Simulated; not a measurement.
MgSe:

```
Mg Se
1.0
     4.49026    0.00000    0.00000
    -2.24513    3.88868    0.00000
     0.00000    0.00000    2.75881
Mg Se
1 1
Direct
  0.00000 0.00000 0.00000
  0.66667 0.33333 0.50000
```

The cell was built by a generator and needn't be a form met in nature.

Below is the output of the program for this cell. Logs are shortened: lines on timing, memory, paths and dates and some standing lists are left out, and cuts for length are marked.

```text
Warning: RAYON_NUM_THREADS=2 ignored (pool sized by the plan → 2); use --threads N
scf.n_extra_bands = 6 over 26 filled bands (N_el = 26.0): the run solves 32 bands
Engine: dft, aarch64-unknown-linux-gnu
Pseudopotentials: kind: paw_fr
Pseudopotential: Mg, paw_fr, valence charge 10, recommended cutoff 500 eV (meta_gga), Mg.paw#standard-fr
Pseudopotential: Se, paw_fr, valence charge 16, recommended cutoff 500 eV (meta_gga), Se.paw#standard-fr
Functional definition: r2SCAN
  parameter k0 = 0.174
  parameter k1 = 0.065
  parameter a1 = 4.9479
  exchange = r2scan_x(k0 = k0, k1 = k1, a1 = a1)
  correlation = r2scan_c
non-collinear run that drives no moment, with spin-orbit: no starting moment large enough to seed its density (crystal.atoms[].spin), no starting occupations that ask for one, no magnetisation constraint and no magnetic field, so the semilocal B_xc is pinned to zero
Crystal: 2 atoms, lattice volume = 48.172 Å³
Basis set: ecut = 500 eV, 1193 PW (Γ), exchange–correlation on 144×144×96 points (64 copies of the dense FFT grid, shifted against one another)
Bands: 32, of which v1, the nominal top of the filled ones, is band 26 counted from 1 (25 counted from 0)
Symmetry: 12 space group operations + 12 with time reversal
Magnetic group: BNS 187.210 (UNI 1440), of the structure as read, at distance tolerance 3.6e-5 Å
k-points: 20 of 175 (time reversal used)
Projection manifold: j_resolved (fully-relativistic pseudo-atomic orbitals)
Non-local potential: Mg, projectors of the file, l = 0: 3, l = 1: 4, l = 2: 2
Non-local potential: Se, projectors of the file, l = 0: 2, l = 1: 4, l = 2: 6, l = 3: 2
PAW form: soft (Blöchl's): semilocal exchange-correlation on the pseudo side does not see the compensation charge
PAW frozen core: Mg, regenerated for the run's functional (the file was generated under x = pbe(κ = 0.804, μ = 0.2195149727645171), c = pbe(β = 0.06672455060314922))
PAW frozen core: Se, regenerated for the run's functional (the file was generated under x = pbe(κ = 0.804, μ = 0.2195149727645171), c = pbe(β = 0.06672455060314922))
PAW one-centre angular grid: Mg, 302 points (default); XC on 397 of its mesh's 2593 points in the sphere
PAW one-centre angular grid: Se, 590 points (default); XC on 265 of its mesh's 2701 points in the sphere
[... 22 lines left out ...]
Internal energy: -7401.840807 eV  (E = F + TS)
E sigma→0 (E₀):  -7401.847940 eV
Entropy (-TS):   -0.014266 eV (-7.133 meV/atom)
Fermi energy:    7.891873 eV
--- Per-component energies (eV) ---
  E_band       = -778.888175
  E_kinetic    = 194.728797
  E_local      = -4262.303202  (includes V_loc(G=0)·N_el)
  E_nonlocal   = -498.729169
  E_hartree    = 1881.572434
  E_xc         = -125.552770
  E_vxc        = -145.684873  (∫ρ·V_xc dr)
  E_paw        = -2218.768266  (= ΣΔE_a)
  E_vpaw       = 161.948049  (= ΣTr[D̂ρ^β])
  E_aug_tail   = -0.000209  (compensation charges beyond the density's cutoff)
  E_vtau       = 8.007924  (kinetic-family band-sum trace: ∫τ·v_τ [+ j·A + Jᵃ·Aᵃ] dr)
  E_ewald      = -2371.013865
  E_core_change = -1.774558  (= ΣΔE_core)
  E_smearing   = -0.014266  (= −TS)
  E_closure    = 0.000000  (closes the sum)
  Σ components = -7401.855073   (vs F -7401.855073, Δ=0.00e0)
--- Forces (eV/Å), atoms counted from 1 ---
  atom   1  Mg     0.00000000    -0.00000000     0.00000000
  atom   2  Se    -0.00000000     0.00000000     0.00000000
  max |Σ_I F_I| component: 5.32e-17 eV/Å
--- Stress (GPa, compression-positive) ---
       -7.309902      -0.000000       0.000000
       -0.000000      -7.309902       0.000000
        0.000000       0.000000      23.250422
  P = ⅓ Tr σ = 2.8769 GPa (28.769 kbar)
--- Band table (eV; the first three rows and the last of 20) ---
  k-point 0: bands = ["-72.6766", "-72.6766", "-42.1321", "-42.1321", "-42.0975", "-42.0975", "-41.2427", "-41.2427", "-41.2170", "-41.2170", "-41.1959", "-41.1959", "-37.9588", "-37.9588", "-37.6814", "-37.6814", "-37.6525", "-37.6525", "-8.0481", "-8.0481", "3.1983", "3.1983", "3.4093", "3.4093", "5.4255", "5.4255", "10.2858", "10.2858", "10.3010", "10.3010", "10.4127", "10.4127"]
  k-point 1: bands = ["-72.6753", "-72.6753", "-42.1304", "-42.1304", "-42.0978", "-42.0978", "-41.2394", "-41.2394", "-41.2186", "-41.2185", "-41.1957", "-41.1957", "-37.9620", "-37.9620", "-37.6799", "-37.6799", "-37.6629", "-37.6629", "-7.6923", "-7.6923", "3.5268", "3.5268", "3.7450", "3.7453", "5.7973", "5.7973", "7.6638", "7.6638", "10.6709", "10.6709", "10.6772", "10.6773"]
  k-point 2: bands = ["-72.6723", "-72.6723", "-42.1268", "-42.1268", "-42.0984", "-42.0983", "-41.2317", "-41.2317", "-41.2221", "-41.2220", "-41.1953", "-41.1953", "-37.9705", "-37.9705", "-37.6848", "-37.6848", "-37.6764", "-37.6764", "-6.6935", "-6.6935", "3.6958", "3.6958", "4.4619", "4.4619", "4.6626", "4.6631", "7.0049", "7.0049", "11.7835", "11.7835", "11.7910", "11.7914"]
  k-point 19: bands = ["-72.6699", "-72.6699", "-42.1240", "-42.1240", "-42.0988", "-42.0988", "-41.2254", "-41.2254", "-41.2249", "-41.2248", "-41.1949", "-41.1949", "-37.9790", "-37.9789", "-37.7008", "-37.7008", "-37.6738", "-37.6737", "-5.2154", "-5.2154", "1.3574", "1.3589", "3.4934", "3.5807", "4.6030", "4.7362", "9.3879", "9.3983", "10.6864", "10.7125", "11.3326", "11.4012"]
```

Task: What input gives this log?

Result: Band structure with r2SCAN, spin-orbit coupling, no magnetisation. The files as run (others can give the same):

input.yaml
```yaml
crystal:
  lattice:
    - [4.49025951, 0.0, 0.0]
    - [-2.24512975, 3.8886788, 0.0]
    - [0.0, 0.0, 2.7588116]
  atoms:
    - { symbol: Mg, position: [0.0, 0.0, 0.0] }
    - { symbol: Se, position: [0.66666667, 0.33333333, 0.5] }
hamiltonian:
  xc: r2scan
  pseudopotentials: { kind: paw_fr }
magnetization:
  noncollinear: true
  spin_orbit: true
kpoints:
  mp_grid: { grid: [5, 5, 7] }
  band_path:
    path:
      - [[0.0, 0.0, 0.0], [0.5, 0.0, 0.0], [0.3333333333, 0.3333333333, 0.0], [0.0, 0.0, 0.0], [0.0, 0.0, 0.5], [0.5, 0.0, 0.5], [0.3333333333, 0.3333333333, 0.5], [0.0, 0.0, 0.5]]
      - [[0.5, 0.0, 0.5], [0.5, 0.0, 0.0]]
      - [[0.3333333333, 0.3333333333, 0.0], [0.3333333333, 0.3333333333, 0.5]]
    npoints: 14
scf:
  occupations: { method: fermi_dirac, width: 0.05 }
  n_extra_bands: 6
output:
  forces: true
  stress: true
  eigenvalues: true
  fatbands: true
```

Potentials or basis: built-in PAW.
Launch:
```console
$ dft run input.yaml --threads 2 --pin off --max-ram 5632MiB --backend cpu --events-out ev --progress --plain --runs-dir out
```

Caveat: the PAW data sets come from PBE, with cores solved anew for the run's functional, which leaves a small shift of forces and pressure.

Timing: the r2SCAN band structure with spin-orbit coupling behind this (2 atoms in its input) took 46 s (wall time) on 2 threads of Arm Neoverse V1, with a peak memory of 0.62 GiB. The host was shared, and the program was a development build.
